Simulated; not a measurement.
Ca₂TeS, ordered on the rocksalt lattice (P4/mmm) with 4 atoms a cell, relaxed with r2SCAN: 4 runs in a plane-wave code, each a calculation of independent-particle optics. The symmetry is P4/mmm (No. 123, tetragonal); a = 4.297 Å, c = 6.077 Å in the conventional setting, 28.06 Å³ an atom. Around S lie 6 Ca at 3.04 Å; around Ca lie 2 S at 3.04 Å and 4 Te at 3.04 Å; around Te lie 6 Ca at 3.04 Å; around Ca lie 2 Te at 3.04 Å and 4 S at 3.04 Å. No spin polarisation. The prototype was imposed, so other structures may be more stable.

```
CELL_PARAMETERS angstrom
4.29734 0.00000 0.00000
0.00000 4.29734 0.00000
0.00000 0.00000 6.07693
ATOMIC_POSITIONS crystal
S 0.00000 0.00000 0.00000
Ca 0.00000 0.00000 0.50000
Te 0.50000 0.50000 0.50000
Ca 0.50000 0.50000 0.00000
```

On meshes this coarse, single peaks can be features of the mesh. No local fields, no excitons; the zone sum runs over the cells of the mesh, and ε∞ includes the bands left out of the spectrum. Up to four peaks are listed, those above 15 % of the tallest and inside the complete range; the four can differ from row to row. Rows marked drawn have settings drawn at random (some not listed).

| functional | k mesh | broadening (eV) | scissors (eV) | range (eV) | settings | direct gap on the mesh before scissors (eV) | ε∞ xx | ε∞ yy | ε∞ zz | complete up to (eV) | tallest peaks of mean ε₂ (eV) |
| --- | --- | --- | --- | --- | --- | --- | --- | --- | --- | --- | --- |
| r2SCAN | 4×4×4 | 0.1 | 0.00 | 0–14 | chosen | 2.20 | 5.58 | 5.58 | 5.48 | 14.0 | 5.55 6.20 6.60 7.10 |
| PBE | 4×4×4 | 0.1 | 0.87 (to HSE06) | 0–14 | chosen | 1.78 | 5.64 | 5.64 | 5.54 | 14.0 | 5.45 5.90 6.45 7.40 |
| PBEsol | 4×4×2 | 0.15 | 1.00 | 0–30 | drawn | 1.69 | 5.70 | 5.70 | 5.60 | 30.0 | 5.90 6.50 7.60 27.10 |

Q: Estimate from these rows what the further settings give.
```tsv
functional	k mesh	broadening (eV)	scissors (eV)	range (eV)	settings
PBE	4×4×4	0.1	0.00	0–14	chosen
```

A:
```csv
functional,k mesh,broadening (eV),scissors (eV),range (eV),settings,direct gap on the mesh before scissors (eV),ε∞ xx,ε∞ yy,ε∞ zz,complete up to (eV),tallest peaks of mean ε₂ (eV)
PBE,4×4×4,0.1,0.00,0–14,chosen,1.78,6.42,6.42,6.29,14.0,4.55 5.00 5.55 6.50
```

Spin-orbit coupling is left out, which matters wherever the heavy atoms make up the band edges.

Cost: 4 timed runs behind this (inputs of 4 atoms) took 8.1 to 15 s of wall time each, on 4 threads of Intel Xeon 6975P-C (Granite Rapids). Launch command: `dft run input.yaml --threads 4 --pin off --max-ram 3686MiB --backend cpu --events-out ev --progress --plain --runs-dir out`. The hosts were shared with other jobs. The program was a development build.
